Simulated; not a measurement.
Theory: DFT PBE, scalar-relativistic, plane waves, PAW. All cells share a 420 eV cutoff and Γ-centred k meshes spaced at most about 0.3 Å⁻¹ (about 0.25 or finer for metals, 2π included). No spin polarisation.

All energies are static (0 K, no zero-point motion).

Two forms of Ga2Ge2Se3 were relaxed alike.

A.

```yaml
crystal:
  lattice:
    - [3.92147, 0.00000, 0.00000]
    - [-1.96073, 3.39609, 0.00000]
    - [0.00000, 0.00000, 13.68547]
  atoms:
    - { symbol: Ga, position: [0.33333, 0.66667, 0.40028] }
    - { symbol: Ga, position: [0.00000, 0.00000, 0.11282] }
    - { symbol: Ge, position: [0.00000, 0.00000, 0.73587] }
    - { symbol: Ge, position: [0.33333, 0.66667, 0.79200] }
    - { symbol: Se, position: [0.66667, 0.33333, 0.48072] }
    - { symbol: Se, position: [0.33333, 0.66667, 0.22653] }
    - { symbol: Se, position: [0.66667, 0.33333, 0.02179] }
```

B.

```yaml
crystal:
  lattice:
    - [7.18727, -1.96564, 0.00000]
    - [7.18727, 1.96564, 0.00000]
    - [-0.74514, 0.00000, 5.90661]
  atoms:
    - { symbol: Ga, position: [0.60137, 0.60137, 0.31519] }
    - { symbol: Ga, position: [0.39863, 0.39863, 0.68481] }
    - { symbol: Ge, position: [0.13349, 0.13349, 0.92389] }
    - { symbol: Ge, position: [0.86651, 0.86651, 0.07611] }
    - { symbol: Se, position: [0.28296, 0.28296, 0.25985] }
    - { symbol: Se, position: [0.71705, 0.71705, 0.74015] }
    - { symbol: Se, position: [0.00000, 0.00000, 0.50000] }
```

**Question.** Which is lower in energy, and by how much?

**Answer.** A is lower, by 24 meV/atom. A has space group P3m1 (No. 156), 26.0 Å³/atom and no gap on its mesh; B has space group C2/m (No. 12), 23.8 Å³/atom and no gap. Counting Ge or Se atoms around Ga (for each partner element, those within 1.25 times its shortest distance or 1.15 times the sum of covalent radii, where it is the nearest in units of that sum or under 1.3; a slash parts the counts of unlike sites), A has Ga 4/6 and B has Ga 7. A holds Ge–Ge nets (shortest 2.39 Å); in B the shortest Ge–Ge distance is 3.89 Å. In A, Ga on its first site has 4 Se at 2.38–2.52 Å; Ge on its first site is surrounded by 3 Ge at 2.39 Å; Se on its first site is surrounded by 3 Ga at 2.52 Å; 4 more sites not described. In B, Ga is surrounded by 3 Se at 2.76–2.85 Å, 2 Ge at 3.13 Å and 2 Se at 3.32 Å; around Ge lie 3 Se at 2.61–2.75 Å, 1 Se at 2.97 Å and 2 Ga at 3.13 Å; Se on a site of symmetry m is surrounded by 3 Ge at 2.61–2.75 Å, 1 Ga at 2.85 Å and 2 Ga at 3.32 Å; 1 more site not described. Both come from invented guesses.

For metals, differences of a few meV/atom aren't resolved. Weakly bound directions are ill-defined at this level, which has no dispersion term (P3m1), and this can change margins and order among such cells. Cells relaxed within their symmetry can be saddle points.
